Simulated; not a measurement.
The elements of this relaxed trial crystal are hidden behind letters.

```
lattice vectors (Å)
   2.4670    1.4243    2.4781
  -2.4670    1.4243    2.4781
   0.0000   -2.8486    2.4781
fractional positions
X 0.2944 0.2944 0.2944
X 0.7056 0.7056 0.7056
Z 0.2002 0.7998 0.5000
Z 0.5000 0.2002 0.7998
Z 0.7998 0.5000 0.2002
```

These are results of DFT PBE, scalar-relativistic, plane waves, PAW, not measurements. Plane waves to 420 eV, a 6×6×6 mesh through Γ for the 5-atom cell and 0.02 eV Gaussian smearing; no spin polarisation.

* Space group: R32 (No. 155)
* Conventional cell: a = 4.934 Å, c = 7.434 Å
* Volume per atom: 10.45 Å³
* Density: 5.96 g/cm³
* Energy over the elements: −1.500 eV/atom
* Gap on the 6×6×6 mesh of the 5-atom cell: 0.65 eV

Energies are uncorrected and count from the elements' standard states at the same level.

Task: X is a p-block element of period 4 and Z is a p-block element of period 2. Which elements are they?

Result: X = Ga, Z = O, so the formula is Ga2O3. Density times volume gives a mean mass of 5.96 × 10.45/1.6605 = 37.5 u per atom, and this set has 37.5 u. Ga has 3 O at 1.98 Å and 3 O at 2.13 Å; O has 2 Ga at 1.98 Å and 2 Ga at 2.13 Å. Other sets within the hints have nearly the same mass, so mass alone doesn't settle it; this one was computed.

Kohn–Sham gaps at this level usually fall short of measured ones. Symmetry constrained the relaxation, so the result can be a saddle point.

Wall times with 5 atoms in the input, where recorded: PBE single point, 4.9 s; PBE cell relaxation (2 runs), 22 to 58 s each. They ran on one thread of Intel Xeon Platinum 8259CL (Skylake/Cascade Lake). Launch command: `dft run input.yaml --threads 1 --pin off --max-ram 2560MiB --backend cpu --events-out ev --progress --plain --runs-dir out`. Each time covers all that its run computed. The hosts were shared, so the times are rough. The program was a development build.
